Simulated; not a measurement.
Li: the change of energy above lowest point and pressure with volume per atom

All results are calculated (development build). Equation of state of a cubic crystal from periodic Kohn-Sham density functional theory without spin; pressure corrected for the finite basis.

Cell of the first row (space group Fm-3m, No. 225):
```
Li
1.0
      0.0000     2.1179     2.1179
      2.1179     0.0000     2.1179
      2.1179     2.1179     0.0000
Li
1
Direct
  0.00000 0.00000 0.00000
```

Settings of every row: formula Li; structure type fcc; functional PBE; spin treatment none; k mesh 15x15x15; occupation method fermi-dirac; occupation width 0.061225619 eV; wave cutoff 700 eV; datasets hard PAW; density cutoff ratio 4.

Limits: a cubic model structure, not a phase known at ambient conditions; modest k-mesh, values are not fully converged in k; the SCF threshold is loose for a stress in some rows.

```csv
row,volume per atom (Å³),energy above lowest point (meV/atom),pressure (GPa)
1,19,3.68,0.983
2,19.404,1.65,0.638
3,19.809,0.44,0.322
4,20.213,0,0.032
5,20.617,0.26,-0.234
6,21.021,?,?
7,21.426,2.66,-0.703
```

Question: what energy above lowest point and pressure should row 6 give?

Worked fit of energy above lowest point. Take u = (V_r/V)^(2/3) − 1 with V_r = 20.011 Å³ an atom, which is twice the finite (Eulerian) strain; such expansions in the strain, on which the Birch-Murnaghan equation of state is built, carry the rest volume and the bulk modulus. The shown rows have u = 0.03517, 0.02075, 0.00679, -0.00667, -0.01969, -0.04453. Least squares give energy above lowest point = 0.13 + 32.58 × u + 1972.3 × u² − 798 × u³ meV/atom; a parabola predicts inner rows, each left out in turn, worse (root mean square 0.016 against 0.0032 meV/atom). All shown rows lie on it to the printed digit. Its lowest point lies at u = -0.0082, or V = 20.26 Å³ an atom, and the curvature there gives the bulk modulus at fixed shape and fractions, B = (4/9)(1 + u)² E″(u)/V = 13.8 GPa. The withheld row has u = -0.03229, so the fit gives 0.13 + 32.58 × (-0.03229) + 1972.3 × (-0.03229)² − 798 × (-0.03229)³ = 1.16 meV/atom.

The calculation gave 1.16 meV/atom. The fit meets it to the printed digit.

Worked fit of pressure. Take u = (V_r/V)^(2/3) − 1 with V_r = 20.011 Å³ an atom, which is twice the finite (Eulerian) strain; such expansions in the strain, on which the Birch-Murnaghan equation of state is built, carry the rest volume and the bulk modulus. The shown rows have u = 0.03517, 0.02075, 0.00679, -0.00667, -0.01969, -0.04453. Least squares give pressure = 0.1737 + 21.538 × u + 41.59 × u² GPa; a straight line predicts inner rows, each left out in turn, worse (root mean square 0.026 against 0.00044 GPa). The rows lie off it by 0.000, -0.001, 0.000, 0.000, 0.000, 0.000. The pressure vanishes at u = -0.0082, or V = 20.26 Å³ an atom, and there the bulk modulus at fixed shape and fractions is B = −V dP/dV = (2/3)(1 + u) dP/du = 13.8 GPa. The withheld row has u = -0.03229, so the fit gives 0.1737 + 21.538 × (-0.03229) + 41.59 × (-0.03229)² = -0.478 GPa.

The calculation gave -0.479 GPa. The fit lies 0.001 GPa (0.059 % of the column's range) above it, one unit of the last digit.
